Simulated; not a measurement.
All numbers below come from DFT PBE, scalar-relativistic, plane waves, PAW. All cells share a 420 eV cutoff and Γ-centred k meshes spaced at most about 0.3 Å⁻¹ (about 0.25 or finer for metals, 2π included). No spin polarisation.

All energies are static (0 K, no zero-point motion).

Two forms of Be₃F₂ were relaxed alike.

1.

```xyz
5
Lattice="2.2651 1.3078 3.0478 -2.2651 1.3078 3.0478 0.0000 -2.6155 3.0478" Properties=species:S:1:pos:R:3 pbc="T T T"
Be   -1.0479    1.3078    3.0478
Be   -0.6086   -1.5614    3.0478
Be    1.6565    0.2536    3.0478
F     0.0000    0.0000    3.2609
F     0.0000    0.0000    5.8825
```

2.

```xyz
5
Lattice="4.0474 0.0000 0.0000 -2.0237 3.5051 0.0000 0.0000 0.0000 6.1932" Properties=species:S:1:pos:R:3 pbc="T T T"
Be    2.0237    0.0000    0.0000
Be   -1.0118    1.7526    0.0000
Be    1.0118    1.7526    0.0000
F     0.0000    0.0000    1.1514
F     0.0000    0.0000    5.0417
```

Task: Which form is favoured at zero pressure, and by what margin per atom?

Result: Cell 1 is lower, by 0.40 eV/atom. Cell 1 has space group R32 (No. 155), 10.8 Å³/atom and no gap on its mesh; cell 2 has space group P6/mmm (No. 191), 17.6 Å³/atom and a gap of 1.47 eV. Counting F atoms around Be (those within 1.25 times the shortest such distance or 1.15 times the sum of covalent radii; the shortest distance is added where it is long for a bond), cell 1 has Be 2 and cell 2 has Be 4 from 2.3 Å. In cell 1, Be has 2 F at 1.69 Å and 2 Be at 2.11 Å; around F lie 3 Be at 1.69 Å. In cell 2, around Be lie 4 Be at 2.02 Å and 4 F at 2.33 Å; F has 1 F at 2.30 Å and 6 Be at 2.33 Å (long contacts). Both come from invented guesses. The lowest form computed isn't among them: it has space group P-3m1 (No. 164), 9.9 Å³/atom and lies 0.52 eV/atom below the best shown.

Weakly bound directions are ill-defined at this level, which has no dispersion term (R32, P6/mmm), and this can change margins and order among such cells. Kohn–Sham gaps at this level usually fall short of measured ones. Cells relaxed within their symmetry can be saddle points. Some candidate types were left out of the draw beforehand, so a known form may be missing.
